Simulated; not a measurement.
SnSSe as a Janus 2H monolayer, relaxed with r2SCAN: 5 runs, each a construction of maximally localised Wannier functions. The sheet's in-plane cell has a = 3.673 Å, b = 3.673 Å (γ = 120.0°), and its outermost atoms lie 3.30 Å apart along the normal. Sn has 3 S at 2.64 Å and 3 Se at 2.74 Å; S has 3 Sn at 2.64 Å; Se has 3 Sn at 2.74 Å. (Calculated; non-magnetic; the phase may be known or hypothetical.)

```
Sn S Se
1.0
     3.67261    0.00000    0.00000
    -1.83630    3.18057    0.00000
     0.00000    0.00000   30.32932
Sn S Se
1 1 1
Direct
  0.33333 0.66667 0.29843
  0.66667 0.33333 0.35036
  0.66667 0.33333 0.24143
```
The sheet repeats along a and b alone.

Windows count from the top of the filled bands; a dash means that no such window was set (without an outer window there is no disentanglement). Rows marked drawn have settings drawn at random (some not listed).

```json
{"functional": "PBE", "SCF mesh": "6×6×1", "trial orbitals": "S s, S p, Se s, Se p", "functions": "8", "mesh": "6×6×1", "window (eV)": "–", "frozen (eV)": "–", "settings": "chosen", "Ω total (Å²)": "14.02", "Ω invariant (Å²)": "12.37", "largest spread (Å²)": "1.97", "least projectability": "0.56", "interpolation miss of the model's filled bands (eV, to the nearest computed level)": "0.076"}
{"functional": "PBE", "SCF mesh": "6×6×1", "trial orbitals": "S s, S p, Se s, Se p", "functions": "8", "mesh": "12×12×1", "window (eV)": "–", "frozen (eV)": "–", "settings": "chosen", "Ω total (Å²)": "14.95", "Ω invariant (Å²)": "13.37", "largest spread (Å²)": "2.17", "least projectability": "0.56", "interpolation miss of the model's filled bands (eV, to the nearest computed level)": "0.009"}
{"functional": "r2SCAN", "SCF mesh": "6×6×1", "trial orbitals": "S s, S p, Se s, Se p", "functions": "8", "mesh": "6×6×1", "window (eV)": "–", "frozen (eV)": "–", "settings": "chosen", "Ω total (Å²)": "13.58", "Ω invariant (Å²)": "11.99", "largest spread (Å²)": "1.90", "least projectability": "0.58", "interpolation miss of the model's filled bands (eV, to the nearest computed level)": "0.065"}
{"functional": "PBE+SOC", "SCF mesh": "6×6×1", "trial orbitals": "S s, S p, Se s, Se p", "functions": "16", "mesh": "6×6×1", "window (eV)": "–", "frozen (eV)": "–", "settings": "chosen", "Ω total (Å²)": "28.09", "Ω invariant (Å²)": "24.78", "largest spread (Å²)": "1.98", "least projectability": "0.56", "interpolation miss of the model's filled bands (eV, to the nearest computed level)": "–"}
{"functional": "PBE", "SCF mesh": "6×6×1", "trial orbitals": "S s, S p, Se s, Se p, Sn s, Sn p", "functions": "12", "mesh": "6×6×1", "window (eV)": "-21.7 to +14.5", "frozen (eV)": "–", "settings": "drawn", "Ω total (Å²)": "15.67", "Ω invariant (Å²)": "12.78", "largest spread (Å²)": "1.98", "least projectability": "0.84", "interpolation miss of the model's filled bands (eV, to the nearest computed level)": "0.612"}
```

For S s, S p, Se s, Se p with PBE the spread goes 14.02 Å² (6×6×1), 14.95 Å² (12×12×1).

Only the levels marked +SOC include spin-orbit coupling.

Timing: 5 timed runs behind this (inputs of 3 atoms) took 16 to 36 s of wall time each (median 25 s), on one NVIDIA H100 GPU, with 2 threads of AMD EPYC 7R13 (Zen 3). The hosts were shared with other jobs. The program was a development build.
